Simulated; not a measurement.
Computed with an electronic-structure code on PBE0-D4/def2-TZVP structures; ΔE is electronic, products minus reactants. CBS: MP2 limit from def2 TZ/QZ plus the TZ coupled-cluster correction, frozen cores. This one scheme is used for every species. DFT in def2-TZVPP. Scalar relativity is left out up to krypton. Each species was taken in one conformer, which may not be the lowest.

Reaction (formal exchange of groups at a Zn–C bond): diethylzinc + BH₃ → `[BH2][Zn][CH2]C` + ethane

| level | ΔE (kJ/mol) |
| --- | --- |
| PBE0-D4 | -15.5 |
| B2PLYP | -10.5 |

(1) What does CCSD(T)/CBS give? (An estimate is asked.)

Largest T1 diagnostic among the species: 0.013.

Answers

(1) Computed: -9.8 kJ/mol. The listed levels differ from it by -5.7, -0.7 kJ/mol.

The D4 term adds +3.9 kJ/mol with B3LYP and +2.2 kJ/mol with PBE0; it sums over pairs of atoms, weighted by their polarisabilities, and B3LYP, whose exchange is more repulsive, gets the larger term. In def2-TZVPP, CCSD(T) changes the Hartree–Fock value by +8.0 kJ/mol (the triples alone add +2.0 kJ/mol) and MP2 by +16.3 kJ/mol.

B3LYP here is the variant with VWN-RPA as its local correlation; programs differ in this.

CCSD(T)/CBS has its own doubt, a few kJ/mol, so smaller differences from it don't rank the levels.

Wall-clock times of runs on species here: PBE0-D4/def2-TZVP vibrational analysis (3 runs), 3.5 s to 2 min each. They ran on 2 threads of AMD EPYC 7R13 (where recorded), plus one NVIDIA H100 GPU for one of the runs. Some shared hosts and GPUs; development build.
